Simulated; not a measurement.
# ThMg2: finding the volume of zero pressure

One table from this session's results is given with a row withheld; the runs are named, their logs left out.

Program: an electronic-structure code. Level of theory: DFT PBEsol, scalar-relativistic, plane waves, PAW. These are calculated values, not measurements.

### The system as given

Symmetry: Fd-3m, No. 227, cubic system. The conventional cell has a = 8.711 Å, b = 8.711 Å, c = 8.711 Å, α = 90.00°, β = 90.00°, γ = 90.00°. Around Th (site symmetry -43m) lie 12 Mg at 3.61 Å and 4 Th at 3.77 Å. Mg (site symmetry -3m) is surrounded by 6 Mg at 3.08 Å.

As a file:

```
Th Mg
1.0
     0.00000    4.35526    4.35526
     4.35526    0.00000    4.35526
     4.35526    4.35526    0.00000
Th Mg
2 4
Cartesian
  6.5329 6.5329 6.5329
  4.3553 4.3553 4.3553
  1.0888 1.0888 1.0888
  1.0888 3.2664 3.2664
  3.2664 1.0888 3.2664
  3.2664 3.2664 1.0888
```

The first run:

Input file input.yaml:

```yaml
crystal:
  lattice:
    - [0.0, 4.3552556373, 4.3552556373]
    - [4.3552556373, 0.0, 4.3552556373]
    - [4.3552556373, 4.3552556373, 0.0]
  atoms:
    - { symbol: Th, position: [0.75, 0.75, 0.75] }
    - { symbol: Th, position: [0.5, 0.5, 0.5] }
    - { symbol: Mg, position: [0.125, 0.125, 0.125] }
    - { symbol: Mg, position: [0.625, 0.125, 0.125] }
    - { symbol: Mg, position: [0.125, 0.625, 0.125] }
    - { symbol: Mg, position: [0.125, 0.125, 0.625] }
basis:
  ecutwfc: 420
kpoints:
  mp_grid: { grid: [4, 4, 4] }
hamiltonian:
  xc: pbesol
scf:
  occupations: { method: gaussian, width: 0.1 }
output:
  forces: true
  stress: true
  eigenvalues: true
```

Run with:

```bash
dft run input.yaml --threads 4 --pin off --max-ram 7168MiB --backend cpu --events-out ev --progress --plain --runs-dir out
```

Steps of the session up to this table: Coarse mesh, 27.54 Å³/atom; Coarse mesh, 26.78 Å³/atom; Coarse mesh, 25.44 Å³/atom; Coarse mesh, 25.12 Å³/atom; Fine mesh, 25.12 Å³/atom; Fine mesh, 25.22 Å³/atom.

One of the session's tables, all rows but one given; the rest of the session is left out.

It belongs to the step «Pressure against volume». 

```
 mesh  volume (Å³/atom)  pressure (GPa)
4×4×4            27.537               ?
4×4×4            26.780           -3.03
4×4×4            25.441           -0.67
4×4×4            25.118           -0.02
8×8×8            25.118            0.24
8×8×8            25.219            0.03
```

**Question.** Estimate the row for 4×4×4, 27.537.

As computed: pressure (GPa): -4.13. In the column «pressure (GPa)» it is the lowest.

Time and hardware: 6 timed runs behind this (PBEsol single point; inputs of 6 atoms) took 1.9 to 6.9 s of wall time each (median 2.1 s), on 4 threads of Arm Neoverse N1. The hosts were shared, and the program was a development build.
